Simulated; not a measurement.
System: LuN (rock salt type), 2 atoms in the cell.

```yaml
crystal:
  lattice:
    - [0.00000, 2.38000, 2.38000]
    - [2.38000, 0.00000, 2.38000]
    - [2.38000, 2.38000, 0.00000]
  atoms:
    - { symbol: Lu, position: [0.00000, 0.00000, 0.00000] }
    - { symbol: N, position: [0.50000, 0.50000, 0.50000] }
```
Lattice in Å, positions in fractions of it.

Code and potentials: all-electron LAPW, inner shells by Dirac's equation. Settings: k-mesh 6×6×6 Γ-centred; Fermi–Dirac smearing of 0.02 eV; no spin polarisation; no spin–orbit coupling.

Plain PBE gives:

```
Pressure        : 0.10 GPa
Gap on the mesh : none (bands overlap)
```

What changes under r²SCAN?

The pressure drops by 2.52 GPa to -2.42 GPa; gap on the mesh: 0.25 eV.

A gap read on the mesh is an upper bound of this method's gap, since the mesh can miss a band edge. The k-mesh is modest, so these values aren't fully converged in k. Spin–orbit coupling is left out; with heavy elements it can shift the gap and split levels by tenths of an eV. The real crystal is a semiconductor; semilocal functionals such as PBE can close its gap, a known failure.
